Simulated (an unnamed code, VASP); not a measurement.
# GaN: VASP beside the unnamed code

```
Ga N
1.0
     3.20666    0.00000    0.00000
    -1.60333    2.77705    0.00000
     0.00000    0.00000   32.60000
Ga N
2 2
Direct
  0.33333 0.66667 0.44939
  0.00000 0.00000 0.55061
  0.66667 0.33333 0.44939
  0.33333 0.66667 0.55061
```

Alike in both runs: task relaxation of the atoms; functional PBE; dispersion D3(BJ); k mesh 12 × 12 × 1; occupations gaussian, width 0.02 eV; no spin polarisation.

|  | VASP | unnamed code |
| --- | --- | --- |
| version | VASP 6.6.1 | unnamed code |
| potentials or method | VASP PAW PBE potentials, release 64 (Ga_d, N) | scalar-relativistic, plane waves, PAW |
| plane-wave cutoff (eV) | 520 | 420 |
| valence electrons in the cell | 36 | 36 |

|  | VASP | unnamed code | unnamed code less VASP |
| --- | --- | --- | --- |
| gap on the k mesh at the Fermi level, each at its own relaxed structure (eV) | 1.71 | 1.71 | -0.009 |
| energy change over the relaxation (meV/atom) | -3 | -3 | -0.1 |

The unnamed code warned: «stress_scf_threshold_loose».
